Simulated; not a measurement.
A generator proposed this cell of FePdC6N6.

```cif
data_structure
_symmetry_space_group_name_H-M 'Fm-3m'
_symmetry_Int_Tables_number 225
_cell_length_a 10.2760
_cell_length_b 10.2760
_cell_length_c 10.2760
_cell_angle_alpha 90.000
_cell_angle_beta 90.000
_cell_angle_gamma 90.000
_cell_volume 1085.11
loop_
_atom_site_label
_atom_site_type_symbol
_atom_site_symmetry_multiplicity
_atom_site_Wyckoff_symbol
_atom_site_fract_x
_atom_site_fract_y
_atom_site_fract_z
_atom_site_occupancy
Fe1 Fe 4 a 0.00000 0.00000 0.00000 1
Pd1 Pd 4 b 0.50000 0.00000 0.00000 1
C1 C 24 e 0.18859 0.00000 0.00000 1
N1 N 24 e 0.30245 0.00000 0.00000 1
```

Theory: DFT PBE, scalar-relativistic, plane waves, PAW. Settings: cutoff 420 eV, Γ-centred mesh 4×4×4 on the computed 14-atom cell, Gaussian smearing of 0.10 eV; collinear spin from starting moments 4.0 0.0 0.0 0.0 0.0 0.0 0.0 0.0 0.0 0.0 0.0 0.0 0.0 0.0 μB.

Energies over the elements count from the elements' standard structures at the same level (N₂ as a molecule), with no fitted energy shifts.

Question: What does a single point on this coarse mesh give?

Answer: The pressure is -4.2 GPa (it wants to contract), the largest force is 0.63 eV/Å, and the energy is +0.52 eV/atom against the elements. The shortest distance is 1.17 Å.

Question: Is it a good guess?

Answer: A good one: relaxing gains under 0.03 eV/atom in 10 ionic steps and ends at +0.498 eV/atom on the finer mesh. The symmetry stays Fm-3m (No. 225). The volume per atom shrinks by 7.0 %, from 19.4 to 18.0 Å³. The shortest distance stays 1.17 Å (C–N). Conventional cell: a = 10.030 Å. Fe has 6 C at 1.88 Å; around Pd lie 6 N at 1.97 Å; C is surrounded by 1 N at 1.17 Å and 1 Fe at 1.88 Å; N is surrounded by 1 C at 1.17 Å and 1 Pd at 1.97 Å.

The last run used a 6×6×6 mesh for its 14-atom cell and Gaussian smearing of 0.02 eV. The reference form of C is held partly by dispersion forces, which this level lacks. Trial moments died out on the coarse mesh, so the last step has no spin; another magnetic start might hold. The relaxation can't lower the symmetry of the start, and the grade says only how near the guess is to its own end. A structure relaxed within its symmetry needn't be a true minimum.

Wall times with 14 atoms in the input, where recorded: PBE single point, 32 s; PBE cell relaxation (2 runs), 32 to 84 s each. They ran on one thread of Intel Xeon 6975P-C (Granite Rapids). Launch command: `dft run input.yaml --threads 1 --pin off --max-ram 2560MiB --backend cpu --events-out ev --progress --plain --runs-dir out`. Each time covers all that its run computed. The hosts were shared with other jobs. The program was a development build.
